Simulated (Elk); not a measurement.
## Structural energies of virtual metals along a row

Elk 11.2.3 (with local patches), all-electron APW+lo under PBEsol, scalar-relativistic bands without spin–orbit coupling, R·Kmax = 7.5, k spacing 0.17 Å⁻¹, smearing 0.05 to 0.08 eV. Each row is a metal of one kind of atom with the nuclear charge Z (fractional values are virtual atoms), in bcc, fcc and hcp (c/a = 1.62) at the volume given, which was set and not relaxed, so trends mix Z with V. N(EF) comes from the interpolated density of states. Spin is left out. Energies are extrapolated to zero smearing and carry up to 10 meV/atom of mesh noise.

| Z | V (Å³/atom) | fcc − bcc (meV/atom) | hcp − bcc (meV/atom) | N(EF) bcc (states/eV) | sphere radius (bohr) |
| --- | --- | --- | --- | --- | --- |
| 38.32 | 47.97 | 6 | 0 | 1.71 | 2.60 |
| 39.72 | 26.07 | -110 | ? | 2.23 | 2.60 |
| 42.30 | 13.60 | 251 | ? | 0.82 | 2.34 |
| 44.78 | 13.99 | -451 | ? | 2.22 | 2.36 |

Question: Fill in "hcp − bcc (meV/atom)" for the row "42.30".

Answer: 288.

Question: Fill in "hcp − bcc (meV/atom)" for the row "44.78".

Answer: -435.

Question: Give the missing entry: row "39.72", column "hcp − bcc (meV/atom)".

Answer: -165.

Timing: 12 timed runs behind this needed 17 to 66 s of wall time each (median 28 s), on one thread of Arm Neoverse N1. Launch command: `OMP_NUM_THREADS=1 elk`. The hosts were shared with other jobs, which can slow a run.
